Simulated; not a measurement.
Runs of the program on GePd. The structure is cubic, space group Pm-3m (No. 221). The conventional cell has a = 3.172 Å, b = 3.172 Å, c = 3.172 Å, α = 90.00°, β = 90.00°, γ = 90.00°. Ge (site symmetry m-3m) has 8 Pd at 2.75 Å as nearest neighbours. Around Pd (site symmetry m-3m) lie 8 Ge at 2.75 Å. The cell was built by a generator and needn't be a form met in nature.

```csv
task,level,cell,k mesh,cutoff (eV),smearing,points for each segment of the path,mesh quality,gap on the mesh (eV),pressure (GPa)
band structure,BLYP,as given,8 × 8 × 8,420,fermi-dirac 0.05 eV,14,not flagged,none,9.3
single point,PBE,as given,8 × 8 × 8,420,gaussian 0.022 eV,-,not flagged,none,0.4
single point,PBE,as given,8 × 8 × 8,420,gaussian 0.016 eV,-,not flagged,none,0.4
single point,PBE,as given,8 × 8 × 8,420,gaussian 0.014 eV,-,not flagged,none,0.4
single point,PBE,as given,8 × 8 × 8,420,gaussian 0.015 eV,-,not flagged,none,0.4
band structure,revPBE,as given,8 × 8 × 8,420,fermi-dirac 0.05 eV,14,not flagged,none,(a)
single point,PBE,as given,8 × 8 × 8,420,gaussian 0.023 eV,-,not flagged,none,0.4
relaxation of cell and atoms,r2SCAN,relaxed,8 × 8 × 8,500,fermi-dirac 0.05 eV,-,not flagged,none,0.0
single point,PBE,as given,8 × 8 × 8,420,gaussian 0.02 eV,-,not flagged,none,0.4
single point,PBE,as given,8 × 8 × 8,420,gaussian 0.018 eV,-,not flagged,none,0.4
single point,PBE,as given,8 × 8 × 8,420,gaussian 0.021 eV,-,not flagged,none,0.4
band structure,HSE06,as given,5 × 5 × 5,420,fermi-dirac 0.05 eV,4,coarse,none,-
```

Alike in all rows: potentials or basis built-in PAW; no spin polarisation.

Task: Estimate the missing entries.

Result: (a) 2.5.

Caveats: some runs use coarse meshes; the PAW data sets come from PBE, with cores solved anew for the run's functional, which leaves a small shift of forces and pressure (some runs); the potentials were made for another functional, which shifts forces and pressure (some runs); the plane-wave basis is chosen anew once the cell has moved, so the energies of steps on either side of that aren't comparable (some runs).

A k mesh can miss the band edges, and the runs leave out spin-orbit coupling on Ge, Pd.

A gap of «none» marks a metal or a gap under the smearing width.

Not every run made on this cell is shown here.

Wall-clock times with 2 atoms in the input: BLYP band structure, 1.4 s; revPBE band structure, 1.6 s; PBE single point (8 runs), 1.7 to 2.1 s each; r2SCAN cell relaxation, 8.5 s; HSE06 band structure, 1.7 min. They ran on 2 threads of various Arm Neoverse and Intel Xeon processors. Launch command: `dft run input.yaml --threads 2 --pin off --max-ram 5632MiB --backend cpu --events-out ev --progress --plain --runs-dir out`. Each time covers all that its run computed. The hosts were shared, and the program was a development build.
